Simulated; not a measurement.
Level of theory: DFT PBE, scalar-relativistic, plane waves, PAW. Settings: cutoff 420 eV, Γ-centred meshes spaced at most about 0.3 Å⁻¹, and about 0.25 Å⁻¹ or finer for metals (2π included), Gaussian smearing. No spin polarisation.

Each guess is relaxed in cell and atoms at zero pressure, on a coarse mesh first where it starts far from rest and then on a converged one. The steps can't lower the symmetry of the start, but it can rise. Energies are static (0 K, no zero-point motion).

Two unrelaxed guesses for Sc2Si3Se:

A.

```
CELL_PARAMETERS angstrom
4.43225 0.00000 0.00000
-2.21612 3.83844 0.00000
0.00000 0.00000 7.05056
ATOMIC_POSITIONS crystal
Sc 0.66667 0.33333 0.74728
Sc 0.33333 0.66667 0.25272
Si 0.66667 0.33333 0.35208
Si 0.33333 0.66667 0.64792
Si 0.00000 0.00000 0.50000
Se 0.00000 0.00000 0.00000
```

B.

```
CELL_PARAMETERS angstrom
5.60098 0.00000 0.00000
-2.80049 4.85059 0.00000
0.00000 0.00000 4.13678
ATOMIC_POSITIONS crystal
Sc 0.66667 0.33333 0.49615
Sc 0.33333 0.66667 0.49615
Si 0.00000 0.50000 0.99502
Si 0.50000 0.00000 0.99502
Si 0.50000 0.50000 0.99502
Se 0.00000 0.00000 0.19263
```

Question: Which guess leads to the lower structure, and by how much?

Answer: A ends lower, by 248 meV/atom. A: P-3m1 at 20.0 Å³/atom → P-3m1 at 18.4 Å³/atom; B: P6mm at 18.7 Å³/atom → P6/mmm at 18.9 Å³/atom. Counting Se or Si atoms around Sc (for each partner element, those within 1.25 times its shortest distance or 1.15 times the sum of covalent radii, where it is the nearest in units of that sum or under 1.3; a plus sign parts groups by distance over the sum of covalent radii), the end of A has Sc 7+3 and the end of B has Sc 9. The end of A holds Si–Si nets (shortest 2.46 Å); in the end of B the shortest Si–Si distance is 2.60 Å, near bonding range too. End of A. Conventional cell: a = 4.105 Å, c = 7.572 Å. Around Sc lie 4 Si at 2.79–2.81 Å, 3 Se at 2.88 Å and 3 Si at 3.20 Å; around Si on a site of symmetry 3m lie 3 Si at 2.46 Å, 3 Si at 2.70 Å and 4 Sc at 2.79–2.81 Å; Se is surrounded by 6 Sc at 2.88 Å; 1 more site not described. End of B. Conventional cell: a = 5.201 Å, c = 4.833 Å. Sc is surrounded by 6 Si at 2.84 Å, 3 Sc at 3.00 Å and 3 Se at 3.00 Å; around Si lie 4 Si at 2.60 Å and 4 Sc at 2.84 Å; around Se lie 6 Sc at 3.00 Å.

Ends held by symmetry can be saddle points.
